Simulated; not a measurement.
# Trial structures of GaOs₄: starts and ends

Method: DFT PBE, scalar-relativistic, plane waves, PAW. All cells share a 420 eV cutoff and Γ-centred k meshes spaced about 0.3 Å⁻¹ or finer (0.25 for metals, 2π included). No spin polarisation in the final relaxations.

Each guess was relaxed in cell and atoms at zero pressure, within the symmetry of its start. All energies are static (0 K, no zero-point motion). Coordination counts all near atoms (those within 1.25 times the shortest distance at each site; a plus sign parts nearer from farther groups; a slash parts the counts of unlike sites).

```json
{"guess": "1", "made from": "random cell", "start group": "P6/mmm", "V start (Å³/atom)": "17.8", "end group": "?", "V end (Å³/atom)": "?", "coordination at the end": "?", "gap on mesh (eV)": "?", "E over the lowest end (meV/atom)": "?"}
{"guess": "2", "made from": "random cell", "start group": "R-3m", "V start (Å³/atom)": "16.3", "end group": "R-3m", "V end (Å³/atom)": "15.7", "coordination at the end": "Ga 8, Os 7/2+6", "gap on mesh (eV)": "0", "E over the lowest end (meV/atom)": "106"}
{"guess": "3", "made from": "random cell", "start group": "I4/mmm", "V start (Å³/atom)": "17.4", "end group": "I4/mmm", "V end (Å³/atom)": "18.8", "coordination at the end": "Ga 12, Os 4+3", "gap on mesh (eV)": "0", "E over the lowest end (meV/atom)": "62"}
{"guess": "4", "made from": "random cell", "start group": "Cmmm", "V start (Å³/atom)": "17.9", "end group": "Cmmm", "V end (Å³/atom)": "16.5", "coordination at the end": "Ga 8, Os 7+1/8+1", "gap on mesh (eV)": "0", "E over the lowest end (meV/atom)": "0"}
```

Guess 1 as it starts:

Space group P6/mmm (No. 191). a = 3.758 Å, b = 3.758 Å, c = 7.281 Å, α = 90.00°, β = 90.00°, γ = 120.00°
| atom | site | symmetry | x | y | z |
| --- | --- | --- | --- | --- | --- |
| Ga | 1b | 6/mmm | 0.0000 | 0.0000 | 0.5000 |
| Os | 4h | 3m. | 0.3333 | 0.6667 | 0.8121 |

Problem. Predict the end of this guess and its energy over the lowest end.

Solution. It ends in space group P6/mmm (No. 191), with a = 4.330 Å, c = 5.376 Å, 17.5 Å³/atom and no gap. It lies 20 meV/atom over the lowest end, above guess 4 and below guess 3. Counting all near atoms, this end has Ga 12, Os 4+3 and the lowest (guess 4) has Ga 8, Os 7+1/8+1.

Space group P6/mmm (No. 191). a = 4.330 Å, b = 4.330 Å, c = 5.376 Å, α = 90.00°, β = 90.00°, γ = 120.00°
| atom | site | symmetry | x | y | z |
| --- | --- | --- | --- | --- | --- |
| Ga | 1b | 6/mmm | 0.0000 | 0.0000 | 0.5000 |
| Os | 4h | 3m. | 0.3333 | 0.6667 | 0.7821 |

Formation energies are uncorrected and refer to the elements' standard structures at the same level.

Problem. Is the lowest end bound against the elements?

Solution. No: its formation energy is +0.71 eV/atom. The separate elements lie lower, so it is unstable against them.

Spin–orbit coupling, which can matter for Os, is left out. With atoms moved at random, Cmmm (by 0.56 eV/atom) fell into a lower structure. Without a clear test, and held by symmetry: P6/mmm, I4/mmm and R-3m. A lower structure may well exist outside this small set. Some types were kept out of the candidates beforehand, so the set may lack a known form.

Cost: 8 of the runs behind this (PBE cell relaxation; inputs of 5 to 10 atoms) took 33 s to 3.9 min of wall time each (median 70 s), on one thread of Intel Xeon at 2.7 GHz. Launch command: `dft run input.yaml --threads 1 --pin off --max-ram 2560MiB --backend cpu --events-out ev --progress --plain --runs-dir out`. The hosts were shared, and the program was a development build.
